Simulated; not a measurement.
A trial cell of ZrTi₃Ge₈, before relaxation:

```
CELL_PARAMETERS angstrom
2.60943 -4.59840 0.00000
2.60943 4.59840 0.00000
0.00000 0.00000 8.91666
ATOMIC_POSITIONS crystal
Zr 0.50000 0.50000 0.50000
Ti 0.00000 0.00000 0.00000
Ti 0.50000 0.00000 0.25000
Ti 0.00000 0.50000 0.75000
Ge 0.83300 0.16700 0.50000
Ge 0.33300 0.66700 0.00000
Ge 0.16700 0.83300 0.50000
Ge 0.66700 0.33300 0.00000
Ge 0.66700 0.83300 0.75000
Ge 0.16700 0.33300 0.25000
Ge 0.33300 0.16700 0.75000
Ge 0.83300 0.66700 0.25000
```

Level of theory: DFT PBE, scalar-relativistic, plane waves, PAW. Cutoff 420 eV, Gaussian smearing, Γ-centred meshes. Cell and atoms relax first on a coarse mesh and then on a finer one. In between, the cell is made exact in the group found at 0.06 Å. In metals the finer mesh still leaves noise of several meV/atom or more. The steps can't lower the symmetry of their start. No spin polarisation in the relaxation; trial moments died out in a coarse test.

A guess keeps its type if space group and coordination stay and the shape of the cell changes little (axis ratios within about 15 %, angles within 6°); the volume may change.

Problem. Will the relaxed cell still be of the starting type?

Solution. It keeps its type. The symmetry stays C222 (No. 21). The volume per atom shrinks by 6.0 %, from 17.8 to 16.8 Å³. The shortest distance goes from 2.69 Å (Ti–Ge and Zr–Ge) to 2.62 Å (Ti–Ge). Counting neighbours within 15 % of an atom's shortest distance, the start has Ge 10, Ti 10, Zr 10 and the end Ge 10, Ti 10, Zr 10.

Energies over the elements count from the elements' standard structures at the same level, with no fitted energy shifts.

Problem. At what energy does it end?

Solution. −0.44 eV/atom. It lies below the elements, which doesn't yet make it stable against other compounds or structures.

The last run used an 8×8×4 mesh (in the run's order of axes) for its 12-atom cell and Gaussian smearing of 0.10 eV. Symmetry constrained the relaxation, so the result can be a saddle point.

Wall time of the runs with 12 atoms in the input, where recorded: PBE single point (2 runs), 4.9 to 22 s each; PBE cell relaxation (2 runs), 33 s to 2.9 min each. They ran on 4 threads of Intel Xeon Platinum 8259CL (Skylake/Cascade Lake). Launch command: `dft run input.yaml --threads 4 --pin off --max-ram 8192MiB --backend cpu --events-out ev --progress --plain --runs-dir out`. Each time covers all that its run computed. The hosts were shared with other jobs. The program was a development build.
